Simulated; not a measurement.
**Zr-91 NMR of the central transition in ZrSe3 at a changed volume**

Cell: an entry of the Crystallography Open Database (COD), relaxed with PBE at fixed cell and then changed (volume scaled by 1.04, ions relaxed).

Space group P2_1/m (No. 11); a = 5.4812, b = 3.8196, c = 9.5744 Å, β = 97.50°.

| site | Wyckoff | site symmetry | x | y | z |
| --- | --- | --- | --- | --- | --- |
| Zr | 2e | m | 0.7149 | 0.2500 | 0.3452 |
| Se3 | 2e | m | 0.8886 | 0.7500 | 0.1731 |
| Se5 | 2e | m | 0.4567 | 0.7500 | 0.1787 |
| Se7 | 2e | m | 0.7628 | 0.7500 | 0.5541 |

One atom of each set is listed.

Method: Kohn–Sham DFT, PBE, plane waves and PAW, scalar-relativistic, 420 eV cutoff, Γ-centred 8×12×5 k-points, Fermi–Dirac smearing 0.02 eV.

Zr-91 has I = 5/2 and Q = -176.0 mb (Pyykkö 2018); at 9.4 T its Larmor frequency is ν₀ = 37.4 MHz. Only the quadrupole interaction is simulated: positions count from each site's isotropic chemical shift, and J coupling is left out, as are shift anisotropy and dipolar coupling, which fast spinning averages.

Task: Give C_Q, η, the quadrupolar product P_Q = |C_Q|(1 + η²/3)^½, the second-order isotropic shift and the breadth of the pattern (fast magic-angle spinning) for each Zr site.

Result: 

| site | first shell | C_Q (MHz) | η | P_Q (MHz) | δ_QIS (ppm) | breadth (kHz) |
| --- | --- | --- | --- | --- | --- | --- |
| Zr | 8 Se at 2.75–2.91 Å | 3.22 | 0.24 | 3.25 | -45.4 | 3.86 |

δ_QIS = −(ν_Q²/30ν₀²)[I(I+1) − 3/4](1 + η²/3) × 10⁶ ppm with ν_Q = 3|C_Q|/[2I(2I−1)]; it falls as 1/B₀² in ppm, and the breadth as 1/B₀ in kHz.

Without spin–orbit coupling (the program notes it for Zr) the gradients can shift by some per cent, and by up to a factor of two, as the program warns. With a gap of 0.4 eV on this mesh, the gradients can still move by some per cent as the k-mesh gets denser.

Cost: the run behind this (8 atoms in its input) needed 7.1 min on one thread of Arm Neoverse V2, with a peak memory of 1.7 GiB. The command was `dft run input.yaml --threads 1 --pin off --max-ram 3072MiB --backend cpu --events-out ev --progress --plain --runs-dir out`. The host was shared, and the program was a development build.
